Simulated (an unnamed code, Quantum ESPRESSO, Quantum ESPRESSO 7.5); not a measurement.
# honeycomb CdS, layer by layer

Aim: screening, gap and ionisation potential of honeycomb CdS against the number of layers.

Method: plane-wave DFT, PBE, SG15 norm-conserving pseudopotentials (geometry by the unnamed code with PAW datasets; geometry under PBE and PBE-D3(BJ)), in Quantum ESPRESSO 7.5.

## 1. The structure

The cell holds 2 atoms: 1 S and 1 Cd. Its edges and angles: a = 4.250 Å, b = 4.250 Å, c = 17.000 Å, α = 90.0°, β = 90.0°, γ = 120.0°. It derives from CdS. Vacuum lies along c.

Structure file:

```cif
data_structure
_symmetry_space_group_name_H-M 'P 1'
_symmetry_Int_Tables_number 1
_cell_length_a 4.2500
_cell_length_b 4.2500
_cell_length_c 17.0000
_cell_angle_alpha 90.000
_cell_angle_beta 90.000
_cell_angle_gamma 120.000
_cell_volume 265.92
loop_
_atom_site_label
_atom_site_type_symbol
_atom_site_fract_x
_atom_site_fract_y
_atom_site_fract_z
_atom_site_occupancy
S1 S 0.66667 0.33333 0.50000 1
Cd2 Cd 0.33333 0.66667 0.50000 1
```

This sheet is a model structure: its symmetry is held, and its stability is not tested here.

## 2. Geometry from the unnamed code, 1 layer

A relaxation in the unnamed code fixes the structure of this slab for the runs on it.

input.yaml

```yaml
crystal:
  lattice:
    - [4.25, 0.0, 0.0]
    - [-2.125, 3.6806079661, 0.0]
    - [0.0, 0.0, 17.0]
  atoms:
    - { symbol: S, position: [0.6666666667, 0.3333333333, 0.5] }
    - { symbol: Cd, position: [0.3333333333, 0.6666666667, 0.5] }
kpoints:
  mp_grid: { grid: [6, 6, 1] }
hamiltonian:
  xc: pbe
scf:
  occupations: { method: fermi_dirac, width: 0.05 }
  convergence: { dr2_threshold: 1.0e-08 }
efield:
  axis: 3
  dipole_correction: true
  ramp_position: 0.97
  ramp_width: 0.04
relax:
  f_tol: 0.01
  cell: { fix: [c, alpha, beta] }
output:
  write_potential: true
  write_density: true
  volumetric_format: npy
```

Command:

```sh
$ dft run input.yaml --threads 4 --pin off --max-ram 8192MiB --backend cpu --events-out ev --progress --plain --runs-dir out
```

Numbers of over 12 decimals in the logs are rounded to 6 here.

The log of the run:

```text
Warning: relax.cell: scf.convergence.dr2_threshold = 1e-8 eV is looser than the 2e-10 eV advised for a relaxation that steers and ends on the stress (1e-10 eV for each atom of the cell: 2). What an SCF threshold leaves in a stress goes as its square root, and in the free energy as the threshold itself, and one threshold admits the most on a small cell: [figures from the program's tests cut] Set scf.convergence.dr2_threshold to 2e-10 eV or tighter. The threshold is an SCF's pass mark: one that does not reach it within its budget of iterations ends unconverged, or closes short of it on a stop that the run arms, and scf.convergence.dr2_threshold's page says what that costs each kind of run
Engine: dft, aarch64-unknown-linux-gnu
Pseudopotentials: kind: paw
Pseudopotential: S, paw, valence charge 6, recommended cutoff 420 eV (normal), S.paw
Pseudopotential: Cd, paw, valence charge 20, recommended cutoff 420 eV (normal), Cd.paw
Functional definition: PBE
  parameter kappa = 0.804
  parameter beta = 0.066725
  exchange = pbe_x(kappa = kappa, mu = beta*pi^2/3)
  correlation = pbe_c(beta = beta)
Crystal: 2 atoms, lattice volume = 265.924 Å³
Basis set: ecut = 420 eV, 5211 PW (Γ), exchange–correlation on 60×60×240 points (8 copies of the dense FFT grid, shifted against one another)
Bands: 17, of which v1, the nominal top of the filled ones, is band 13 counted from 1 (12 counted from 0)
Symmetry: 6 space group operations
k-points: 7 of 36 (time reversal used)
Non-local potential: S, projectors of the file, l = 0: 2, l = 1: 2, l = 2: 2
Non-local potential: Cd, projectors of the file, l = 0: 3, l = 1: 2, l = 2: 2, l = 3: 1
PAW form: soft (Blöchl's): semilocal exchange-correlation on the pseudo side does not see the compensation charge
PAW one-centre angular grid: S, 110 points (default); XC on 64 Gauss nodes
PAW one-centre angular grid: Cd, 590 points (default); XC on 64 Gauss nodes
Initial density: superposition of atomic densities (neutral atoms: chi_scale 0, normalization atom), corrected by the library's trained network
Initial wavefunctions: pseudopotential atomic-orbital guess
Functional: x = pbe(κ = 0.804, μ = 0.219515), c = pbe(β = 0.066725)
SCF iter   1: F=—  HF=-9157.327366 eV  |F-HF|=—  |Δ(HF+E_count)|=         —  Δρ=8.15e-4  dr2=1.96e-3  ethr=1.77e-3  p=0.000 e·Å  D=1.95e-5 V/Å  ΔV_dip=-0.00 eV  dr2_dipole=3.35e-8  V_vac-E_F(+/−)=4.79/4.79 eV  ⟨swp⟩=7.1  Hψ=693  notcnv=0
efield: sawtooth ramp at fractional position 0.9700 (set: `efield.ramp_position`, or a place that a band, a saddle search or an elastic batch's reference lends), width 0.0400; the density the first Hamiltonian is built on has a dipole p = 0.000 e·Å; the dipole correction subtracts the counter field D = 1.95e-5 V/Å, which shifts the + side's vacuum level by -0.00 eV against the − side's; the planar-averaged density in the ramp window peaks in size at 2.6e-6 e/Å³
preconditioner: auto → Resta (q_TF=auto, 1.852 Å⁻¹)  ε∞=1.7  [insulator: Δε(μ)=1.607 eV  Ē_g=11.375 eV  σ=0.050 eV  W_gap=1.00  n_scr=28 (ndim 8)  ℏωp=9.7 eV  f_vac=0.756  D(μ)=0.00/eV (n_scr^D=0)  ε∞_Penn≈1.7  vacuum switching on, ρ_ref=9.4e-3 e/Å³]
SCF iter   2: F=—  HF=-9157.328291 eV  |F-HF|=—  |Δ(HF+E_count)|=   9.25e-4  Δρ=2.93e-4  dr2=3.71e-4  ethr=7.55e-6  p=-0.000 e·Å  D=-5.20e-5 V/Å  ΔV_dip=0.00 eV  dr2_dipole=3.27e-8  V_vac-E_F(+/−)=4.86/4.86 eV  ⟨swp⟩=2.0  Hψ=265  notcnv=0
SCF iter   3: F=—  HF=-9157.328776 eV  |F-HF|=—  |Δ(HF+E_count)|=   4.85e-4  Δρ=1.50e-4  dr2=7.39e-5  ethr=1.43e-6  p=0.000 e·Å  D=9.37e-5 V/Å  ΔV_dip=-0.00 eV  dr2_dipole=1.03e-7  V_vac-E_F(+/−)=4.92/4.93 eV  ⟨swp⟩=2.3  Hψ=212  notcnv=0
SCF iter   4: F=—  HF=-9157.328811 eV  |F-HF|=—  |Δ(HF+E_count)|=   3.50e-5  Δρ=4.20e-5  dr2=6.11e-6  ethr=2.84e-7  p=-0.000 e·Å  D=-1.73e-5 V/Å  ΔV_dip=0.00 eV  dr2_dipole=3.80e-9  V_vac-E_F(+/−)=4.93/4.93 eV  ⟨swp⟩=2.0  Hψ=174  notcnv=0
SCF iter   5: F=—  HF=-9157.328731 eV  |F-HF|=—  |Δ(HF+E_count)|=   7.98e-5  Δρ=7.90e-6  dr2=2.06e-7  ethr=2.35e-8  p=0.000 e·Å  D=3.58e-5 V/Å  ΔV_dip=-0.00 eV  dr2_dipole=1.48e-8  V_vac-E_F(+/−)=4.93/4.93 eV  ⟨swp⟩=2.1  Hψ=201  notcnv=0
SCF iter   6: F=—  HF=-9157.328731 eV  |F-HF|=—  |Δ(HF+E_count)|=   1.64e-7  Δρ=3.03e-6  dr2=4.33e-8  ethr=7.93e-10  p=-0.000 e·Å  D=-1.75e-5 V/Å  ΔV_dip=0.00 eV  dr2_dipole=3.83e-9  V_vac-E_F(+/−)=4.93/4.93 eV  ⟨swp⟩=2.0  Hψ=175  notcnv=0
SCF iter   7: F=-9157.328731 eV  HF=-9157.328731 eV  |F-HF|=4.57e-9  |Δ(HF+E_count)|=   4.48e-8  Δρ=1.25e-6  dr2=4.62e-9  ethr=3.85e-11  p=-0.000 e·Å  D=-2.30e-6 V/Å  ΔV_dip=0.00 eV  dr2_dipole=6.54e-11  V_vac-E_F(+/−)=4.93/4.93 eV  ⟨swp⟩=8.6  Hψ=698  notcnv=0
SCF 1 converged in 7 iterations: F = -9157.328731 eV  dr2 = 4.62e-9
  greatest PAW one-centre occupation: 1.000 electrons in one spin orbital (limit 2), on the Cd atom at site 1 (counted from 0), in its partial waves of l = 0
relax step   1: F+E_penalty+E_count = -9157.32873122 eV  Δ(F+E_penalty+E_count) = +0.000e0 eV  max|allowed force component| = 9.134e-6 eV/Å  Δτ_max = 0.0000 Å  P = -0.002 GPa  Ω = 265.924 Å³  fix = [c, alpha, beta]  reactions: c -0.000 GPa  (7 SCF iters, accepted)
Initial density: handed on by an earlier stage of this run
Initial wavefunctions: pseudopotential atomic-orbital guess (no wavefunctions were taken with the density)
iter 1 solved again at ethr=7.97e-7 eV; its pass at ethr=3.10e-3 eV (dr2=2.07e-4 eV) is discarded
SCF iter   1: F=—  HF=-9157.328798 eV  |F-HF|=—  |Δ(HF+E_count)|=         —  Δρ=1.49e-6  dr2=5.03e-9  ethr=7.97e-7  p=-0.000 e·Å  D=-2.30e-6 V/Å  ΔV_dip=0.00 eV  dr2_dipole=6.35e-11  V_vac-E_F(+/−)=4.93/4.93 eV  ⟨swp⟩=3.3  Hψ=988  notcnv=0
efield: sawtooth ramp at fractional position 0.9700 (set: `efield.ramp_position`, or a place that a band, a saddle search or an elastic batch's reference lends), width 0.0400; the density the first Hamiltonian is built on has a dipole p = -0.000 e·Å; the dipole correction subtracts the counter field D = -2.30e-6 V/Å, which shifts the + side's vacuum level by +0.00 eV against the − side's; the planar-averaged density in the ramp window peaks in size at 7.8e-8 e/Å³
eigensolver tolerance schedule: the retry pair's looser diagonalisation over-reported the residual by 41134.86 of it (diagonalisation noise at an unbounded share of the residual, at the tolerance the schedule requests for it); recorded, not acted on — ethr = c·dr2/N_el stays at c = 1.0e-1
preconditioner: auto → Resta (q_TF=auto, 1.852 Å⁻¹)  ε∞=1.7  [insulator: Δε(μ)=1.631 eV  Ē_g=11.368 eV  σ=0.050 eV  W_gap=1.00  n_scr=28 (ndim 8)  ℏωp=9.7 eV  f_vac=0.756  D(μ)=0.00/eV (n_scr^D=0)  ε∞_Penn≈1.7  vacuum switching on, ρ_ref=9.4e-3 e/Å³]
SCF iter   2: F=—  HF=-9157.328731 eV  |F-HF|=—  |Δ(HF+E_count)|=   6.65e-5  Δρ=8.70e-7  dr2=1.33e-9  ethr=1.94e-11  p=0.000 e·Å  D=6.14e-7 V/Å  ΔV_dip=-0.00 eV  dr2_dipole=3.83e-12  V_vac-E_F(+/−)=4.93/4.93 eV  ⟨swp⟩=12.7  Hψ=969  notcnv=0
SCF iter   3: F=-9157.328731 eV  HF=-9157.328731 eV  |F-HF|=1.24e-9  |Δ(HF+E_count)|=  9.73e-10  Δρ=3.88e-7  dr2=2.87e-10  ethr=5.12e-12  p=0.000 e·Å  D=4.90e-8 V/Å  ΔV_dip=-0.00 eV  dr2_dipole=5.47e-15  V_vac-E_F(+/−)=4.93/4.93 eV  ⟨swp⟩=5.7  Hψ=644  notcnv=0
SCF 2 converged in 3 iterations: F = -9157.328731 eV  dr2 = 2.87e-10
relax step   2: F+E_penalty+E_count = -9157.32873122 eV  Δ(F+E_penalty+E_count) = -2.341e-9 eV  max|allowed force component| = 5.839e-8 eV/Å  Δτ_max = 0.0000 Å  P = -0.002 GPa  Ω = 265.924 Å³  fix = [c, alpha, beta]  reactions: c -0.000 GPa  stress off target by 2.70e-3 GPa on what of the cell is left free  SCF on the basis re-selected at this cell (its energy is not comparable with the rows above)  (3 SCF iters)
basis re-selected at this cell: Δ(F+E_penalty+E_count) = -2.341e-9 eV, ΔP = +0.000 GPa vs the last step (what re-selecting the basis moved, of the pressure what is left beyond the Pulay correction that the steps carried, after the strain that the cell walked since its last selection, with what the two solves' SCF thresholds leave and, on support functions, any second-order correction that the steps lacked; it is no m [...]
SCF converged after 3 iterations
Free energy (F): -9157.328731 eV
Harris-Foulkes:  -9157.328731 eV  (|F-HF|=1.24e-9)
Internal energy: -9157.328731 eV  (E = F + TS)
E sigma→0 (E₀):  -9157.328731 eV
Entropy (-TS):   -0.000000 eV (-0.000 meV/atom)
Fermi energy:    -2.629091 eV
Dipole field:    D = 0.000000 V/Å  (p = 0.000000 e·Å, saw-weighted, corrected)
Work function:   Φ+ = 4.9340 eV   Φ− = 4.9340 eV
Levels:          The Fermi level and band energies are counted from a zero that moves with the ramp; work functions are not
--- Per-component energies (eV) ---
  E_band       = -770.495826
  E_kinetic    = 610.634812
  E_local      = -12756.121416  (includes V_loc(G=0)·N_el)
  E_nonlocal   = 61.761844
  E_hartree    = 6083.111239
  E_xc         = -273.016810
  E_vxc        = -307.840274  (∫ρ·V_xc dr)
  E_paw        = -4683.638263  (= ΣΔE_a)
  E_vpaw       = -545.153384  (= ΣTr[D̂ρ^β])
  E_aug_tail   = 0.000015  (compensation charges beyond the density's cutoff)
  E_efield     = 0.000000  (sawtooth field / dipole correction)
  E_vefield    = -0.000001  (∫n·V_field dr)
  E_ewald      = 1799.939847
  E_smearing   = -0.000000  (= −TS)
  E_closure    = -0.000000  (closes the sum)
  Σ components = -9157.328731   (vs F -9157.328731, Δ=0.00e0)
--- Forces (eV/Å), atoms counted from 1 ---
  atom   1  S      0.00000000     0.00000000    -0.00000007
  atom   2  Cd    -0.00000000    -0.00000000     0.00000004
  max |Σ_I F_I| component: 2.87e-8 eV/Å
--- Stress (GPa, compression-positive) ---
       -0.002701      -0.000000       0.000000
       -0.000000      -0.002701       0.000000
        0.000000       0.000000      -0.000052
  P = ⅓ Tr σ = -0.0018 GPa (-0.018 kbar)
--- Band table (eV; the first three rows and the last of 7) ---
  k-point 0: bands = [... 9 lower, -10.3872, -4.6526, -3.4670, -3.4670, -1.8358, 1.6918, 1.8677, 2.8289]
  k-point 1: bands = [... 9 lower, -10.3600, -4.7672, -4.4445, -3.8405, -0.6997, 1.7220, 2.1668, 3.0124]
  k-point 2: bands = [... 9 lower, -10.2874, -6.3507, -4.4915, -3.9727, 0.2031, 1.4604, 2.7377, 3.6637]
  k-point 6: bands = [... 9 lower, -10.0442, -6.8901, -5.8859, -3.5620, 1.2934, 1.8980, 3.8738, 4.3348]
--- Relaxed structure (1 steps of the walk, 1 accepted, 1 SCFs on fresh bases) ---
  F+E_penalty+E_count = -9157.32873122 eV   max|allowed force component| = 5.839e-8 eV/Å   (the final SCF, on the basis selected at the relaxed cell)
  cell:  # Å, volume = 265.9239 Å³
    - [4.250000, 0.0, 0.0]
    - [-2.125000, 3.680608, 0.0]
    - [0.0, 0.0, 17.0]
  atoms:
    - { symbol: S, position: [0.666667, 0.333333, 0.5] }
    - { symbol: Cd, position: [0.333333, 0.666667, 0.5] }
```

Elapsed: 3.1 s, on 4 threads of Arm Neoverse V1, shared host; peak memory 0.48 GiB.

Little changed from the start: no atom moved by 0.005 Å and no cell edge by 0.1 %.

This step gave:

- free energy: -9157.3287 eV
- Fermi energy: -2.629 eV
- gap by band count: 1.631 eV
- symmetry operations: 6
- dipole along the normal: 1.99e-7 e·Å
- vacuum level at the upper face over a Fermi level inside the gap: 4.934 eV
- vacuum level at the lower face over a Fermi level inside the gap: 4.934 eV

(Continued in part 2 of 7.)

[Logs are printed without paths, hosts, clocks, repeated set-up lines and the standing remarks that a program may print on its own settings, such as how far it seeks lower states.]

[Hosts, paths, dates, database ids (printed as entryN), source tags and the programs' standing remarks are cut or masked in the printed files.]

[Maps of the electrostatic potential energy from the unnamed code leave out the sawtooth potential of an applied field or a dipole correction, so their vacuum need not be flat; planar profiles and work functions include it.]
